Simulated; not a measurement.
Pressure against volume in MgNi3S4

It was reached by relaxing an invented guess, and it needn't be the stable form of this composition.

These are results of an electronic-structure code, DFT PBE, scalar-relativistic, plane waves, PAW, not measurements. Cutoff 420 eV, Γ-centred 10×10×4 mesh (8-atom cell), Gaussian smearing of 0.10 eV, no spin polarisation.

```cif
data_structure
_symmetry_space_group_name_H-M 'P-4m2'
_symmetry_Int_Tables_number 115
_cell_length_a 3.7189
_cell_length_b 3.7189
_cell_length_c 10.2073
_cell_angle_alpha 90.000
_cell_angle_beta 90.000
_cell_angle_gamma 90.000
_cell_volume 141.17
loop_
_atom_site_label
_atom_site_type_symbol
_atom_site_symmetry_multiplicity
_atom_site_Wyckoff_symbol
_atom_site_fract_x
_atom_site_fract_y
_atom_site_fract_z
_atom_site_occupancy
Mg1 Mg 1 c 0.50000 0.50000 0.50000 1
Ni1 Ni 2 e 0.00000 0.00000 0.77109 1
Ni2 Ni 1 b 0.50000 0.50000 0.00000 1
S1 S 2 g 0.50000 0.00000 0.88533 1
S2 S 2 g 0.50000 0.00000 0.34643 1
```

The cell was set to several volumes, with shape and atoms relaxed at each where symmetry leaves them free. Pressure is positive in compression, and energies count from the lowest row. No row has a gap on its mesh.

| row | V (Å³/atom) | P (GPa) | ΔE (meV/atom) |
| --- | --- | --- | --- |
| 1 | 15.528 | 14.98 | 87.8 |
| 2 | 16.058 | 10.27 | 46.4 |
| 3 | 16.587 | ? | ? |
| 4 | 17.117 | 2.88 | 4.5 |
| 5 | 17.646 | -0.01 | 0.0 |
| 6 | 18.175 | -2.45 | 4.3 |
| 7 | 18.705 | -4.52 | 16.0 |
| 8 | 19.411 | -6.78 | 41.2 |

Task: Find B = −V·ΔP/ΔV from rows 4 and 6 and from rows 1 and 2, and from the two its slope B′ and its value B0 at zero pressure.

Result: Rows 4 and 6 give −(17.117 + 18.175)/2 × (-2.45 − (2.88))/(18.175 − 17.117) = 88.9 GPa at a mean pressure of 0.21 GPa. Rows 1 and 2 give −(15.528 + 16.058)/2 × (10.27 − (14.98))/(16.058 − 15.528) = 140.3 GPa at a mean pressure of 12.62 GPa. So B′ = (140.3 − 88.9)/(12.62 − (0.21)) = 4.14 and B0 = 88.9 − 4.14 × (0.21) = 88.0 GPa. A third-order Birch–Murnaghan fit to all the energies gives B0 = 88.3 GPa and B′ = 4.5.

Task: Estimate the pressure and energy of row 3.

Result: From row 5, V0 = 17.646 × (1 + (-0.01)/88.0) = 17.644 Å³/atom. Murnaghan's form P = (B0/B′)·[(V0/V)^B′ − 1] gives (88.0/4.14) × [(17.644/16.587)^4.14 − 1] = 6.19 GPa; the computed pressure is 6.27 GPa, so the estimate is off by -0.08 GPa. The work of compression from row 4, with the mean of the two pressures, gives ΔE = 4.5 + (6.19 + 2.88)/2 × (17.117 − 16.587)/160.2 × 1000 = 19.5 meV/atom (1 eV/Å³ = 160.2 GPa); the computed value is 19.3 meV/atom.

No Hubbard U is applied to the 3d shell of Ni. Trial moments died out on the coarse mesh, so the last step has no spin; another magnetic start might hold. All volumes keep the k mesh of the relaxed cell. A structure relaxed within its symmetry needn't be a true minimum.

Wall times with 8 atoms in the input, where recorded: PBE single point, 40 s; PBE fixed-volume relaxation (7 runs), 66 to 99 s each; PBE cell relaxation, 1.8 min. They ran on 4 threads of Intel Xeon at 2.5 GHz (Skylake/Cascade Lake). Launch command: `dft run input.yaml --threads 4 --pin off --max-ram 8192MiB --backend cpu --events-out ev --progress --plain --runs-dir out`. The times give a sense of scale, and aren't a controlled comparison. The hosts were shared, and the program was a development build.
